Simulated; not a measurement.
# Order or clustering in the alloy of CuI and AgI, share of AgI 0.188

Calculated with an electronic-structure code (density functional theory, PAW, plane waves); no spin–orbit coupling unless a column names it. Zincblende supercells of 64 atoms, Cu26Ag6I32, each with another arrangement on the 32 mixed sites. Volume and atoms (shape held) were relaxed with PBEsol at the single k point (¼, ¼, ¼) without its symmetry partners; r²SCAN is a single point at the single k point (¼, ¼, ¼) without its symmetry partners. A random alloy has 0.305 of its neighbour pairs on the mixed sites unlike.

```
cell                      made as  unlike share, first neighbours  second neighbours
   A                    clustered                           0.260              0.292
   B                  quasirandom                           0.302              0.292
   C  unlike neighbours preferred                           0.375              0.208
   D                       random                           0.312              0.292
   E                       random                           0.302              0.375
```

**Question.** Which arrangement is likely lowest, and does the alloy prefer like or unlike neighbours?

**Answer.** PBEsol: C; r²SCAN: C.

```csv
cell,PBEsol (meV per atom above the lowest),r²SCAN (meV per atom above the lowest),volume per atom (Å³)
A,1.4,1.3,27.44
B,0.8,0.9,27.42
C,0.0,0.0,27.43
D,0.9,0.8,27.43
E,1.2,1.1,27.42
```

By PBEsol the spread is 0.09 eV for the cell, 14 meV per atom of the rarer kind; kT is 26 meV at 300 K and 86 meV at 1000 K. The PBEsol energy falls as the share of unlike first neighbours grows (correlation -0.95), so within this cell unlike neighbours are preferred, though by less than kT at 300 K.

One sample of each arrangement in one small cell. Such cells bear on short-range order within one coherent crystal, not on whether the alloy separates into two; ordered cells could also gain by a change of shape or angles that was held.

Time and hardware: 10 timed runs behind this (inputs of 64 atoms) took 6.7 to 8.8 s of wall time each (median 7.7 s), on one NVIDIA GB200 GPU, with 8 threads of Arm Neoverse V2. Launch command: `dft run in.yaml --threads 8 --pin off --max-ram 118750MiB --runs-dir r --events-out ev --progress --plain --backend cuda --devices 0, --max-vram 170GiB`. The hosts were shared, so the times are rough. The program was a development build.
